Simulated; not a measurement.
A relaxed cell of Al3Cu is given with its symmetry left out. The cell was found from a structure generator's guess, not taken from experiment.

All numbers below come from DFT PBE, scalar-relativistic, plane waves, PAW. Cutoff 420 eV, Γ-centred mesh, Gaussian smearing, no spin polarisation.

```
Al Cu
1.0
     1.42818    0.82456    8.60626
    -1.42818    0.82456    8.60626
     0.00000   -1.64912    8.60626
Al Cu
3 1
Direct
  0.74445 0.74445 0.74445
  0.25555 0.25555 0.25555
  0.50000 0.50000 0.50000
  0.00000 0.00000 0.00000
```

Formation energies are uncorrected and refer to the elements' standard structures at the same level.

Q: What space group does it have?

A: R-3m (No. 166), with Al and Cu ordered on fcc sites. Conventional cell: a = 2.856 Å, c = 25.819 Å. Al on a site of symmetry 3m is surrounded by 3 Cu at 2.60 Å and 9 Al at 2.83–2.86 Å; Al on a site of symmetry -3m is surrounded by 12 Al at 2.83–2.86 Å; Cu is surrounded by 6 Al at 2.60 Å and 6 Cu at 2.86 Å.

Q: How far does it lie from the elements in energy?

A: −0.05 eV/atom. Whether it is stable depends on the other phases of the system, which aren't compared here.

Q: Is it a metal?

A: Yes, bands cross the Fermi level on the 18×18×18 mesh.

The last run used an 18×18×18 mesh for its 4-atom cell and Gaussian smearing of 0.10 eV. A later test with randomly moved atoms came back to the same energy, though modes that don't fit the test's cell weren't probed.

Wall times with 4 atoms in the input, where recorded: PBE single point, 1.4 s; PBE cell relaxation (2 runs), 7.7 to 96 s each. They ran on one thread of Intel Xeon Platinum 8488C (Sapphire Rapids). Launch command: `dft run input.yaml --threads 1 --pin off --max-ram 2560MiB --backend cpu --events-out ev --progress --plain --runs-dir out`. This isn't a like-for-like benchmark. The hosts were shared, so the times are rough. The program was a development build.
